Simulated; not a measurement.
The numbers come from plane-wave PAW DFT: r2SCAN, no spin polarisation, 500 eV, 4×4×4 (shifted by 0.5, 0.5, 0 steps) k points, fermi-dirac occupations (width 0.1456 eV). Nothing was relaxed.

Computed maps in the lattice plane spanned by a (left to right, 4.49 Å, 14 points from zero) and c (bottom to top, 4.45 Å, 13 points from zero), 91° apart, at height 0.991 along b. The fields are smooth PAW ones with compensation charges, not the true ones near nuclei.

Valence density. Digits on a logarithmic scale: 0 up to 0.03 e/Å³, each further digit a factor of 1.6, 9 from 1.3 e/Å³ up:
```
99742222336999
98532233345799
65333345554567
33234567765444
22235799997543
22346999998643
22347999999643
22346999998643
33345799997543
54334567766556
97533445555689
99743333346899
99842223336999
```

ELF. Ten even steps from '0' (0.04) to '9' (0.87):
```
89700111003997
99300112200699
52001222331035
00012223343100
00122355543321
11123567654332
11123568864332
00123567654331
00023355544310
31012233343113
98201223320389
99700122202898
69810111004983
```

Problem. The cell is YAu₃. Which atoms lie within 0.2 Å of this plane, and where (fractions of a and c)?

Solution. Y at (0.94, 0.99), Au at (0.52, 0.46). The whole cell:
```yaml
crystal:
  lattice:
    - [4.48584, 0.00118, -0.03063]
    - [0.00118, 4.48759, 0.01199]
    - [-0.03063, 0.01199, 4.45433]
  atoms:
    - { symbol: Y, position: [0.94472, 0.99063, 0.99054] }
    - { symbol: Au, position: [0.00761, 0.50834, 0.46751] }
    - { symbol: Au, position: [0.52442, 0.02564, 0.46011] }
    - { symbol: Au, position: [0.46359, 0.49142, 0.00227] }
```

Origin: a known structure type with other elements, at an estimated volume, so it need not be a known compound. Caveats: the k mesh is coarse if the cell is a metal.

The run behind this (4 atoms in its input) took 61 s (wall time) on one thread (processor not recorded). The program was a development build.
